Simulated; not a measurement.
The numbers come from plane-wave PAW DFT: r2SCAN, collinear spin, 500 eV, 5×5×2 (shifted by 0.5, 0.5, 0.5 steps) k points, methfessel-paxton occupations (width 0.2296 eV). Nothing was relaxed. The cell carries a charge of +1 e on a uniform background.

Computed maps in the lattice plane spanned by b (left to right, 3.90 Å, 12 points from zero) and c (bottom to top, 13.55 Å, 26 points from zero), 90° apart, at height 0.751 along a. The fields are smooth PAW ones with compensation charges, not the true ones near nuclei.

Valence density. Digits on a logarithmic scale: 0 up to 0.03 e/Å³, each further digit a factor of 1.6, 9 from 1.3 e/Å³ up:
```
410000246776
741001589999
852112699999
754544479999
568997545555
589999632123
469997531112
235554333321
211223578874
410125899997
520125999998
310013689985
210001356654
521013589997
531113699999
421113579997
322223456664
445555579996
679997799999
699999799997
579997545654
334543345554
532112368998
742002479999
631001368998
310000135554
```

**Question.** The cell is Sr2FeO3F. Which atoms lie within 0.2 Å of this plane, and where (fractions of b and c)?

**Answer.** Sr at (0.78, 0.89), Sr at (0.70, 0.59), Fe at (0.73, 0.26), O at (0.79, 0.08), O at (0.25, 0.23), O at (0.27, 0.77), O at (0.74, 0.43). The whole cell:
```yaml
crystal:
  lattice:
    - [3.90584, 0.02732, 0.00639]
    - [0.02732, 3.89563, 0.00822]
    - [0.02176, 0.02802, 13.54772]
  atoms:
    - { symbol: Sr, position: [0.23492, 0.27694, 0.12519] }
    - { symbol: Sr, position: [0.76128, 0.78423, 0.88956] }
    - { symbol: Sr, position: [0.29187, 0.27405, 0.39325] }
    - { symbol: Sr, position: [0.78666, 0.69645, 0.59157] }
    - { symbol: Fe, position: [0.78802, 0.73419, 0.26366] }
    - { symbol: Fe, position: [0.26913, 0.21573, 0.74224] }
    - { symbol: O, position: [0.75104, 0.78833, 0.07561] }
    - { symbol: F, position: [0.24932, 0.22124, 0.92363] }
    - { symbol: F, position: [0.23269, 0.71815, 0.23075] }
    - { symbol: O, position: [0.70193, 0.25210, 0.23307] }
    - { symbol: O, position: [0.79702, 0.26569, 0.76712] }
    - { symbol: O, position: [0.20090, 0.72055, 0.74826] }
    - { symbol: O, position: [0.75393, 0.74383, 0.42603] }
    - { symbol: O, position: [0.27120, 0.24012, 0.58343] }
```

Magnetic state (reached from a saved solution, and it need not be the lowest): Fe5 up, Fe6 down, O7 up.

Origin: a cell with a point defect, so it need not be a known compound. Caveats: the k mesh is coarse if the cell is a metal; atoms or cell far from equilibrium; charged cell with a uniform background; wide smearing.

Time and hardware: the run behind this (14 atoms in its input) took 7.4 min (wall time) on 2 threads (processor not recorded). The program was a development build.
